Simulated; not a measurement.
SiS2 in the CdI2 structure, relaxed with r2SCAN+rVV10, was run under altered settings. All numbers are computed, without spin polarisation but where a row says otherwise.

```yaml
crystal:
  lattice:
    - [3.28114, 0.00000, 0.00000]
    - [-1.64057, 2.84155, 0.00000]
    - [0.00000, 0.00000, 5.89254]
  atoms:
    - { symbol: Si, position: [0.00000, 0.00000, 0.00000] }
    - { symbol: S, position: [0.33333, 0.66667, 0.22289] }
    - { symbol: S, position: [0.66667, 0.33333, 0.77711] }
```

The base run's other keys:
```yaml
kpoints:
  mp_grid: { grid: [6, 6, 2] }
hamiltonian:
  xc: hse06
scf:
  occupations: { method: fixed }
  n_extra_bands: 4
```

It takes 14 iterations with 1087 plane waves at 420 eV and 14 k points, and leaves a mean stress of -0.57 GPa. The gap over this mesh is 2.244 eV. It ran on 4 threads of Arm Neoverse N1, on a shared host.

Outcomes, with energy and stress as changes against the base:

| setting | outcome | ΔF (meV/atom) | Δ mean stress (GPa) | gap on the mesh (eV) | iterations | wall time |
| --- | --- | --- | --- | --- | --- | --- |
| PBE hybrid, exx coeff 0.15, omega 0.2078 1/Å | converged | – | +1.2 | 1.897 | 14 | 10 s |
| hamiltonian.xc: lc_wpbe | converged | – | -3.7 | 7.005 | 19 | 16 s |
| scf.exx.ecutfock_ratio: 4 | converged | 0.0 | 0.0 | 2.244 | 14 | 12 s |
| PBE hybrid, exx coeff 0.75, omega 0.5 1/Å | converged | – | -3.4 | 2.618 | 22 | 14 s |
| basis.xc_grid: 1 | converged | 0.0 | 0.0 | 2.244 | 14 | 10 s |

A dash marks a value that wasn't obtained or can't be compared. Stress is positive in compression. The base took 10 s. The base's mesh is coarse for a hybrid, so its own values aren't converged.

- PBE hybrid, exx coeff 0.15, omega 0.2078 1/Å. That is 15 % exact exchange, screened with ω = 0.2078 1/Å, against HSE06's 25 % screened at 0.208 1/Å. The mean stress moves by +1.2 GPa and the gap on the mesh by -0.348 eV (to 1.897). Totals of different functionals aren't comparable.
- hamiltonian.xc: lc_wpbe. The mean stress moves by -3.7 GPa and the gap on the mesh by +4.761 eV (to 7.005). It's another functional on the same cell, so totals aren't comparable.
- PBE hybrid, exx coeff 0.75, omega 0.5 1/Å. That is 75 % exact exchange, screened with ω = 0.5 1/Å, against HSE06's 25 % screened at 0.208 1/Å. The mean stress moves by -3.4 GPa and the gap on the mesh by +0.374 eV (to 2.618). Totals of different functionals aren't comparable.

Within 1 meV an atom, 0.1 GPa and 0.005 eV of the base stay: scf.exx.ecutfock_ratio: 4; basis.xc_grid: 1.

The program warns that its thresholds are loose for a hybrid's stress.

The meshes of the hybrids are coarse, so their gaps aren't converged to the digits shown.
